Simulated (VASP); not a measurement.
The system is AlGaN2.

```
Ga Al N
1.0
     3.14482    0.00000    0.00000
    -1.57241    2.72349    0.00000
     0.00000    0.00000    5.09569
Ga Al N
1 1 2
Cartesian
  1.5724 0.9078 2.5578
  0.0000 1.8157 5.0931
  1.5724 0.9078 4.5173
  0.0000 1.8157 1.8959
```

The cell comes from a database or a generator and needn't be the stable form of this composition.

Base run:

* Program: VASP 6.6.1
* Functional: HSE06
* Potentials or basis: VASP PAW PBE potentials, release 64 (Ga_d, Al, N)
* Cutoff: 520 eV
* k mesh: 7 × 7 × 4
* Occupations: gaussian, width 0.02 eV
* Spin: no spin polarisation

Its results: band gap on the k mesh 4.23 eV, direct.

**Question.** The run is repeated on the same cell with these changes: functional from HSE06 to PBEsol; k mesh from 7 × 7 × 4 to 9 × 9 × 5. What comes out?

**Answer.** Band gap on the k mesh 2.84 eV, direct.

Several settings changed at once, so the effect can't be laid on one alone.

Wall time of the runs with 4 atoms in the input: PBEsol band structure, 15 s; HSE06 band structure, 28 min. They ran on 4 MPI ranks of Intel Xeon 6975P-C (Granite Rapids). Launch command: `mpirun -np 4 vasp_std > vasp.out`. This isn't a like-for-like benchmark. The hosts were shared, so the times are rough.
